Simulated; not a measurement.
**Kick test of a cell of InGa2N3**

It was reached by relaxing an invented guess, and it needn't be the stable form of this composition.

Method: DFT PBE, scalar-relativistic, plane waves, PAW. Plane waves to 420 eV, a k mesh through Γ of 12×12×6 on the computed 6-atom cell and Gaussian smearing (0.02 eV); no spin polarisation.

The cell below (6 atoms, space group P3m1 (No. 156)) is relaxed within its symmetry.

```
CELL_PARAMETERS angstrom
3.33062 0.00000 0.00000
-1.66531 2.88440 0.00000
0.00000 0.00000 8.21989
ATOMIC_POSITIONS crystal
In 0.33333 0.66667 0.33194
Ga 0.00000 0.00000 0.98960
Ga 0.66667 0.33333 0.67426
N 0.00000 0.00000 0.75043
N 0.66667 0.33333 0.43829
N 0.33333 0.66667 0.06548
```

For the test a repeat of it with 12 atoms (edges 3.33, 5.77, 8.22 Å) was strained at random (σ = 1.5 % a component), the atoms were moved at random (σ = 0.10 Å), and all was relaxed again on a coarse 4×2×2 mesh (in the run’s order of axes) with 0.10 eV smearing, with no symmetry imposed.

Problem. Does it come back?

Solution. It returns, within 1 meV/atom of the unmoved cell on that mesh and with the same symmetry when read at 0.1 Å (Cm at 0.01 Å, so small strains and shifts remain). So it is stable against the distortions that fit this cell and that this random move excites. Modes that don't fit the cell aren't tested. Another cell of InGa2N3 relaxed alike, in I-4m2, lies 26 meV/atom lower, so this cell isn't the stable form at this level.

Wall times, where recorded: PBE single point (12 atoms), 7.5 s; PBE cell relaxation (3 runs, 6 to 12 atoms), 80 s to 5.3 min each. They ran on one thread of Arm Neoverse V2. Launch command: `dft run input.yaml --threads 1 --pin off --max-ram 2560MiB --backend cpu --events-out ev --progress --plain --runs-dir out`. Each time covers all that its run computed. The hosts were shared, so the times are rough. The program was a development build.
